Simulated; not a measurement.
**Two states of GdSe**

```xyz
2
Lattice="-0.0803 2.7754 2.9399 2.6881 -0.0923 2.9519 2.7443 2.8436 -0.1485" Properties=species:S:1:pos:R:3 pbc="T T T"
Se    5.3896    2.7504    2.8378
Gd    2.6298    2.7286    2.8673
```

Single point with r2SCAN. Cutoff 500 eV, PAW datasets, 5×5×5 (shifted by 0.5, 0.5, 0 steps) k mesh, gaussian filling (width 0.0103 eV).

State A: no moments (no spin polarisation). State B: Gd2 up (collinear spin).

Task: Compare the two self-consistent states.

Result: State B is lower by 3700.5 meV an atom at zero smearing.

```csv
state,free energy (meV/atom),largest moment in a small sphere (μB),net moment (μB/cell),gap on mesh (eV),pressure (GPa),largest force (eV/Å)
A,3700.5,0.00,0.00,metal,8.6,0.25
B,0.0,6.99,7.12,metal,5.0,0.29
```

Origin: a cell with a point defect, so it need not be a known compound. Caveats: the k mesh is coarse if the cell is a metal; f shells without a U or exact exchange are poorly placed; open f shell without moments.

Run times: of two timed runs behind this (inputs of 2 atoms), the shorter took 66 s of wall time and the longer 3.6 min, on one thread (processor not recorded). The program was a development build.
